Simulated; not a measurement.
# BeAg: before and after

Level of theory: DFT PBE, scalar-relativistic, plane waves, PAW. Settings: cutoff 420 eV, Γ-centred meshes no coarser than 0.19 Å⁻¹ for metals and 0.3 Å⁻¹ for insulators (2π included), Gaussian smearing.

The start was the nickel arsenide type (P6_3/mmc, No. 194), relaxed within its symmetry. A cell of 8 atoms (2 times the primitive one) was then disturbed at random, relaxed without symmetry and relaxed once more on a fine mesh. For metals, differences of a few meV/atom aren't resolved.

Before:

```
Be Ag
1.0
     3.85521    0.00000    0.00000
    -1.92760    3.33871    0.00000
     0.00000    0.00000    4.44280
Be Ag
2 2
Direct
  0.00000 0.00000 0.00000
  0.00000 0.00000 0.50000
  0.33333 0.66667 0.25000
  0.66667 0.33333 0.75000
```

After:

```cif
data_structure
_symmetry_space_group_name_H-M 'Pbcm'
_symmetry_Int_Tables_number 57
_cell_length_a 4.2975
_cell_length_b 5.1063
_cell_length_c 4.9341
_cell_angle_alpha 90.000
_cell_angle_beta 90.000
_cell_angle_gamma 90.000
_cell_volume 108.27
loop_
_atom_site_label
_atom_site_type_symbol
_atom_site_symmetry_multiplicity
_atom_site_Wyckoff_symbol
_atom_site_fract_x
_atom_site_fract_y
_atom_site_fract_z
_atom_site_occupancy
Be1 Be 4 c 0.40869 0.25000 0.00000 1
Ag1 Ag 4 d 0.13247 0.59335 0.25000 1
```

Question: Is this a distortion of the same structure or a reconstruction, and what lowers the energy?

Answer: A distortion: the Be–Ag network is kept, and P6_3/mmc (No. 194) becomes Pbcm (No. 57). Each Be has on average 4 Be contacts in place of 2, longer on average (2.22 → 2.57 Å); each Ag has on average 6 Ag contacts in place of 12, shorter on average (3.50 → 2.87 Å).

Question: What does it gain?

Answer: 129 meV/atom, with the volume going from 14.30 to 13.53 Å³/atom. Against the elements the energy goes from 0.39 to 0.26 eV/atom, so the compound stays hypothetical.

Cost: 4 runs of about 7.6 core-minutes in all, on Intel Xeon 6975P-C (Granite Rapids) (shared hosts).